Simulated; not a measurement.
Free-standing sheet of GdSeI, relaxed with PBE+D3(BJ):

```yaml
crystal:
  lattice:
    - [4.24786, 0.00000, 0.00000]
    - [-2.12393, 3.67876, 0.00000]
    - [0.00000, 0.00000, 32.00000]
  periodic: [true, true, false]
  atoms:
    - { symbol: Gd, position: [0.00000, 0.00000, 0.50781] }
    - { symbol: Se, position: [0.33333, 0.66667, 0.54882] }
    - { symbol: I, position: [0.66667, 0.33333, 0.44337] }
```

All runs: unnamed code, plane waves and PAW. First level: PBE+D3(BJ), scalar-relativistic. Settings: cutoff 420 eV, Γ-centred mesh 9×9×1 on the computed 3-atom cell, Gaussian smearing of 0.02 eV; collinear spin with starting moments 7.6 0.0 0.0 μB. The sheet is isolated along c (Coulomb cut-off).

- Band gap on the sampled k points: 1.71 eV
- Least direct gap: 1.71 eV (the gap is direct)
- Ionisation potential from the Kohn-Sham band edge: 6.77 eV (top face), 5.96 eV (bottom face)
- Electron affinity from the Kohn-Sham band edge: 5.05 eV (top face), 4.25 eV (bottom face)
- Nature of the gap: between opposite spins; within one spin it is 2.80 eV (up) and 1.95 eV (down) at most
- Moment: 7.00 μB per cell

Problem. What does PBE+D3(BJ) with spin-orbit coupling give at the same atoms (9×9×1 mesh, 420 eV, moments along c)?

Solution. Band gap on the sampled k points 1.28 eV; least direct gap 1.33 eV; ionisation potential from the Kohn-Sham band edge 6.50 eV (top face), 5.68 eV (bottom face); electron affinity from the Kohn-Sham band edge 5.22 eV (top face), 4.40 eV (bottom face).

The easy axis wasn't searched, and levels with spin-orbit coupling depend on the moments' direction.

Without a Hubbard U the f levels lie too near the Fermi level, so gaps, band edges and the localisation of f electrons are unreliable. The sheet is a generated trial structure of the 1T type, which may not exist.

Spin-orbit coupling narrows the gap by 0.43 eV: against the vacuum the valence top moves by +0.27 eV and the conduction bottom by -0.17 eV.

Wall time of the runs with 3 atoms in the input: PBE+D3(BJ) single point, 95 s; PBE+D3(BJ) single point with spin-orbit coupling, 5.1 min. They ran on 4 threads of Arm Neoverse V1. Launch command: `dft run input.yaml --threads 4 --pin off --max-ram 10240MiB --backend cpu --events-out ev --progress --plain --runs-dir out`. The times give a sense of scale, and aren't a controlled comparison. The hosts were shared with other jobs. The program was a development build.
